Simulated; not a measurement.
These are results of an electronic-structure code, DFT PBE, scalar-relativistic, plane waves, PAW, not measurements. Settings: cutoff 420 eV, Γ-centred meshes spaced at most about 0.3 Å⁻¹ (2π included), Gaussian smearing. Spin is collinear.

These are static total energies at zero pressure.

Two forms of Co2BrCl3 were relaxed alike.

A. (opposed moments near 2.2 μB on the magnetic atoms; signs in the order of the file + − 0 0 0 0)

```yaml
crystal:
  lattice:
    - [3.64808, 2.10622, 6.20579]
    - [-3.64808, 2.10622, 6.20579]
    - [0.00000, -4.21244, 6.20579]
  atoms:
    - { symbol: Co, position: [0.12770, 0.12770, 0.12770] }
    - { symbol: Co, position: [0.87230, 0.87230, 0.87230] }
    - { symbol: Br, position: [0.00000, 0.00000, 0.00000] }
    - { symbol: Cl, position: [0.00000, 0.00000, 0.50000] }
    - { symbol: Cl, position: [0.50000, 0.00000, 0.00000] }
    - { symbol: Cl, position: [0.00000, 0.50000, 0.00000] }
```

B. (parallel moments up to 2.5 μB)

```yaml
crystal:
  lattice:
    - [4.40541, 0.00000, 0.00000]
    - [0.00000, 4.40541, 0.00000]
    - [0.00000, 0.00000, 6.23245]
  atoms:
    - { symbol: Co, position: [0.00000, 0.50000, 0.24408] }
    - { symbol: Co, position: [0.50000, 0.00000, 0.75592] }
    - { symbol: Br, position: [0.00000, 0.00000, 0.50000] }
    - { symbol: Cl, position: [0.50000, 0.50000, 0.00000] }
    - { symbol: Cl, position: [0.00000, 0.00000, 0.00000] }
    - { symbol: Cl, position: [0.50000, 0.50000, 0.50000] }
```

Question: Which form is favoured at zero pressure, and by what margin per atom?

Answer: A is lower, by 285 meV/atom. A has space group R-3m (No. 166), 47.7 Å³/atom and a gap of 0.64 eV on its mesh; B has Br and Cl ordered on fluorite sites, space group P-4m2 (No. 115), 20.2 Å³/atom and a gap of 0.62 eV. Counting Br or Cl atoms around Co (for each partner element, those within 1.25 times its shortest distance or 1.15 times the sum of covalent radii, where it is the nearest in units of that sum or under 1.3), A has Co 4 and B has Co 8. Their magnetic states differ too, which can make part of the margin. The lower one is the more open, so pressure narrows the difference. In A, Co has 3 Cl at 2.23 Å and 1 Br at 2.38 Å; around Br lie 2 Co at 2.38 Å; Cl is surrounded by 2 Co at 2.23 Å. In B, Co has 6 Cl at 2.68–2.72 Å and 2 Br at 2.72 Å; around Br lie 4 Co at 2.72 Å and 6 Cl at 3.12 Å; Cl on its first site is surrounded by 4 Co at 2.68 Å and 6 Cl at 3.12 Å; 2 more sites not described. Both come from invented guesses.

Kohn–Sham gaps at this level usually fall short of measured ones. No Hubbard U is applied to the 3d shell of Co. The magnetic state reached may not be the lowest. Cells relaxed within their symmetry can be saddle points. Some types were kept out of the candidates beforehand, so the set may lack a known form.
